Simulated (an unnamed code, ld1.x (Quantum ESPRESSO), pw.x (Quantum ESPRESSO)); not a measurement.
# From atom to crystal: PAW potential for caesium (Cs)

* Element: Cs (Z = 55)
* Generator: ld1.x (Quantum ESPRESSO) 7.5
* Type: PAW
* Functional: PBE
* Relativity: scalar-relativistic
* Frozen core: [Kr] 4d10
* Valence charge: 9
* Reference configuration: 5s2 5p6 5d0 6s1 6p0
* Partial waves: 5s (bound): rcut 2.25, rcutus 2.80 bohr; 6s (bound): rcut 2.25, rcutus 2.80 bohr; 5p (bound): rcut 2.90, rcutus 3.60 bohr; 6p (bound, empty): rcut 2.90, rcutus 3.60 bohr; 5d (bound, empty): rcut 3.00, rcutus 4.00 bohr; 5d channel at 5.2 Ry: rcut 3.00, rcutus 4.00 bohr
* Local potential: all-electron potential smoothed inside 3.00 bohr (lloc = -2)
* Core correction: Bessel-smoothed model core, default radius (core density twice the valence density)
* Augmentation charge: BESSEL, radius 2.25 bohr

Atomic tests: cutoffs needed: 8 Ry and 12 Ry (the cutoffs (Ry, on a coarse ladder) from which the occupation-weighted sum of valence levels, in a spherical-Bessel basis at the reference potential, stays within 10 and 1 mRy of its value at 400 Ry); ghost test: no extra level below or beside the all-electron valence levels (s, p, d, f tested) (spherical-Bessel basis up to 400 Ry, 20 bohr box); configuration tests: test run stopped at test 4 of 7 (negative rho).

Crystal test: fcc Cs in pw.x 7.5, no spin, 8³ k-points, Fermi–Dirac smearing 0.01 Ry, cutoffs 40/320 Ry. The reference is all-electron LAPW (unnamed code) with the same functional, mesh and smearing; V0 and B0 come from Birch–Murnaghan fits to the pressures at five volumes. Errors are pseudo minus all-electron; Δ is the rms difference of the E(V) curves that follow from these fits, minima aligned, over ±6 % about the mean V0. Mesh and smearing are coarse, so the numbers serve the comparison and aren't converged zero-temperature values; the lattice is a test structure that the element need not adopt.

All-electron: a0 = 7.776 Å (V0 = 117.54 Å³/atom), B0 = 1.9 GPa.

Problem. How far does the potential miss the all-electron equation of state?

Solution. mean pressure error (GPa): -0.02; a0 (Å): 7.746; a0 error (%): -0.38; B0 error (%): +0.2; Δ (meV/atom): 0.6. Atomic configuration tests: test run stopped at test 4 of 7 (negative rho).

| V (Å³/atom) | P all-electron (GPa) | P pseudo (GPa) |
| --- | --- | --- |
| 111.667 | 0.11 | 0.08 |
| 114.605 | 0.05 | 0.03 |
| 117.544 | -0.00 | -0.02 |
| 120.483 | -0.04 | -0.07 |
| 123.421 | -0.08 | -0.10 |

Problem. At the middle volume, how do free energy and pressure move when the wave cutoff is lowered (ecutrho held at 320 Ry)?

Solution.

```json
{"cutoff (Ry)": "18", "shift of F (meV/atom)": "+1.0", "shift of P (GPa)": "-0.00"}
{"cutoff (Ry)": "24", "shift of F (meV/atom)": "+0.2", "shift of P (GPa)": "-0.00"}
{"cutoff (Ry)": "32", "shift of F (meV/atom)": "+0.1", "shift of P (GPa)": "+0.00"}
```

Input at the middle volume:

```
&control
  calculation='scf', prefix='x', pseudo_dir='./', outdir='./tmp', tstress=.true., disk_io='none'
/
&system
  ibrav=0, nat=1, ntyp=1, ecutwfc=40, ecutrho=320, nbnd=12,
  occupations='smearing', smearing='fd', degauss=0.01
/
&electrons
  conv_thr=1e-09, mixing_beta=0.4, electron_maxstep=70
/
ATOMIC_SPECIES
Cs 1.0 Cs.UPF
CELL_PARAMETERS angstrom
  0.00000000 3.88797524 3.88797524
  3.88797524 0.00000000 3.88797524
  3.88797524 3.88797524 0.00000000
ATOMIC_POSITIONS crystal
Cs 0.0000 0.0000 0.0000
K_POINTS automatic
8 8 8 0 0 0
```

```bash
pw.x < Cs.scf.in > Cs.scf.out
```

Lines of the output:

```
Message from routine setup:
     using ibrav=0 with symmetry is DISCOURAGED, use correct ibrav instead
     lattice parameter (alat)  =      10.3905  a.u.
     unit-cell volume          =     793.2262 (a.u.)^3
     number of electrons       =         9.00
     number of Kohn-Sham states=           12
     kinetic-energy cutoff     =      40.0000  Ry
     charge density cutoff     =     320.0000  Ry
     scf convergence threshold =      1.0E-09
     Exchange-correlation= SLA  PW   PBX  PBC
     number of k points=    29  Fermi-Dirac smearing, width (Ry)=  0.0100
     iteration #  1     ecut=    40.00 Ry     beta= 0.40
     total energy              =    -415.76306076 Ry
     estimated scf accuracy    <       0.00436019 Ry
     iteration #  2     ecut=    40.00 Ry     beta= 0.40
     total energy              =    -415.76257257 Ry
     estimated scf accuracy    <       0.00128241 Ry
     iteration #  3     ecut=    40.00 Ry     beta= 0.40
     total energy              =    -415.76275675 Ry
     estimated scf accuracy    <       0.00008253 Ry
     iteration #  4     ecut=    40.00 Ry     beta= 0.40
     total energy              =    -415.76283053 Ry
     estimated scf accuracy    <       0.00018177 Ry
     iteration #  5     ecut=    40.00 Ry     beta= 0.40
     total energy              =    -415.76283801 Ry
     estimated scf accuracy    <       0.00016366 Ry
     iteration #  6     ecut=    40.00 Ry     beta= 0.40
     total energy              =    -415.76284749 Ry
     estimated scf accuracy    <       0.00035424 Ry
     iteration #  7     ecut=    40.00 Ry     beta= 0.40
     total energy              =    -415.76285689 Ry
     estimated scf accuracy    <       0.00065053 Ry
     iteration #  8     ecut=    40.00 Ry     beta= 0.40
     total energy              =    -415.76282204 Ry
     estimated scf accuracy    <       0.00103331 Ry
     iteration #  9     ecut=    40.00 Ry     beta= 0.40
     total energy              =    -415.76282946 Ry
     estimated scf accuracy    <       0.00032748 Ry
     iteration # 10     ecut=    40.00 Ry     beta= 0.40
     total energy              =    -415.76282178 Ry
     estimated scf accuracy    <       0.00022561 Ry
     iteration # 11     ecut=    40.00 Ry     beta= 0.40
     total energy              =    -415.76281698 Ry
     estimated scf accuracy    <       0.00007321 Ry
     iteration # 12     ecut=    40.00 Ry     beta= 0.40
     total energy              =    -415.76282070 Ry
     estimated scf accuracy    <       0.00000014 Ry
     iteration # 13     ecut=    40.00 Ry     beta= 0.40
     total energy              =    -415.76282109 Ry
     estimated scf accuracy    <       0.00000003 Ry
     iteration # 14     ecut=    40.00 Ry     beta= 0.40
     total energy              =    -415.76282109 Ry
     estimated scf accuracy    <          4.5E-09 Ry
     iteration # 15     ecut=    40.00 Ry     beta= 0.40
     total energy              =    -415.76282109 Ry
     estimated scf accuracy    <       0.00000003 Ry
     iteration # 16     ecut=    40.00 Ry     beta= 0.40
     total energy              =    -415.76282109 Ry
     estimated scf accuracy    <          8.5E-09 Ry
     iteration # 17     ecut=    40.00 Ry     beta= 0.40
     the Fermi energy is     1.8696 ev
!    total energy              =    -415.76282109 Ry
     estimated scf accuracy    <          5.9E-10 Ry
     smearing contrib. (-TS)   =      -0.00552887 Ry
     The total energy is F=E-TS. E is the sum of the following terms:
     one-electron contribution =     -16.53451864 Ry
     hartree contribution      =      12.43711433 Ry
     xc contribution           =     -56.36813068 Ry
     ewald contribution        =     -25.27312475 Ry
     one-center paw contrib.   =    -330.01863248 Ry
     convergence has been achieved in  17 iterations
          total   stress  (Ry/bohr**3)                   (kbar)     P=       -0.21
     Message from routine punch:
     Nothing written, as per user request (disk_io='none')
```

The run at the middle volume (29 k-points, 17 iterations) took about 44 s on one core of a shared host (Neoverse-V2, 96 threads, 742 GiB, load 30).
